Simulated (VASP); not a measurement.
Write the native input for VASP 6.6.1 that does the following.

* Task: band structure
* Functional: PBEsol
* Dispersion: D3(BJ)
* Potentials or basis: VASP PAW PBE potentials, release 64 (Mo_sv, Se, S)
* Cutoff: 520 eV
* k mesh: 9 × 9 × 2
* Occupations: gaussian, width 0.02 eV
* Spin: non-collinear spin, zero start, spin-orbit coupling
* Starting moments: [[0.0, 0.0, 0.0], [0.0, 0.0, 0.0], [0.0, 0.0, 0.0], [0.0, 0.0, 0.0], [0.0, 0.0, 0.0], [0.0, 0.0, 0.0]] μB
* Further INCAR settings: ALGO = Normal; EDIFF = 1e-06; NBANDS = 68

The structure of MoSeS lies in POSCAR:

```
MoSeS                                   
1.0
    3.1681052987      0.0000000003      0.0000000000
   -1.5840526589      2.7436596817     -0.0000000000
   -0.0000000000     -0.0000000000     12.0547366623
  Mo              Se              S             
     2     2     2
Direct
     0.6666666699999979    0.3333333300000021    0.2401725467388357
     0.3333333300000021    0.6666666699999979    0.7598274532611643
     0.6666666699999979    0.3333333300000021    0.6182240247754892
     0.3333333300000021    0.6666666699999979    0.3817759752245107
     0.6666666699999979    0.3333333300000021    0.8867658423122634
     0.3333333300000021    0.6666666699999979    0.1132341576877367
```

The cell comes from a database or a generator and needn't be the stable form of this composition.

These files were run (other wordings do the same):

INCAR

```
SYSTEM = MoSeS
  ALGO = Normal
  EDIFF = 1E-6
  ENCUT = 520
  GGA = PS
  GGA_COMPAT = .False.
  ISIF = 2
  ISMEAR = 0
  IVDW = 12
  LASPH = .True.
  LCHARG = .False.
  LMAXMIX = 4
  LORBIT = 11
  LREAL = .False.
  LSORBIT = .True.
  LWAVE = .False.
  MAGMOM = 0 0 0 0 0 0 0 0 0 0 0 0 0 0 0 0 0 0
  NBANDS = 68
  NELM = 80
  PREC = Accurate
  SIGMA = 0.02
```

KPOINTS

```
k-points
0
Gamma
  9 9 2
  0 0 0
```

KPOINTS_OPT

```
path GMKGALHA,LM,KH
20
line-mode
reciprocal
 0.0000000000  0.0000000000  0.0000000000  G
 0.5000000000  0.0000000000  0.0000000000  M

 0.5000000000  0.0000000000  0.0000000000  M
 0.3333333333  0.3333333333  0.0000000000  K

 0.3333333333  0.3333333333  0.0000000000  K
 0.0000000000  0.0000000000  0.0000000000  G

 0.0000000000  0.0000000000  0.0000000000  G
 0.0000000000  0.0000000000  0.5000000000  A

 0.0000000000  0.0000000000  0.5000000000  A
 0.5000000000  0.0000000000  0.5000000000  L

 0.5000000000  0.0000000000  0.5000000000  L
 0.3333333333  0.3333333333  0.5000000000  H

 0.3333333333  0.3333333333  0.5000000000  H
 0.0000000000  0.0000000000  0.5000000000  A

 0.5000000000  0.0000000000  0.5000000000  L
 0.5000000000  0.0000000000  0.0000000000  M

 0.3333333333  0.3333333333  0.0000000000  K
 0.3333333333  0.3333333333  0.5000000000  H
```

Potentials or basis: VASP PAW PBE potentials, release 64 (Mo_sv, Se, S).

The run is started by

```console
$ cat potpaw_PBE.64/Mo_sv/POTCAR potpaw_PBE.64/Se/POTCAR potpaw_PBE.64/S/POTCAR > POTCAR
$ mpirun -np 1 vasp_ncl > vasp.out
```

Results of the run:

```json
{
  "Pressure": "0.0 GPa",
  "Largest force": "0.013 eV/Å",
  "Net moment": "0.00 μB per cell",
  "Valence electrons inside the program's atomic spheres": "Mo 12.53; Se 3.90; S 3.69",
  "Dispersion energy per atom": "-0.433 eV"
}
```

Caveat: the PAW data sets were made with another functional, which shifts forces and pressure a little.

Run time: 18 min on 1 thread of Intel(R) Xeon(R) 6975P-C (Granite Rapids) (shared host), peak memory 0.69 GiB.
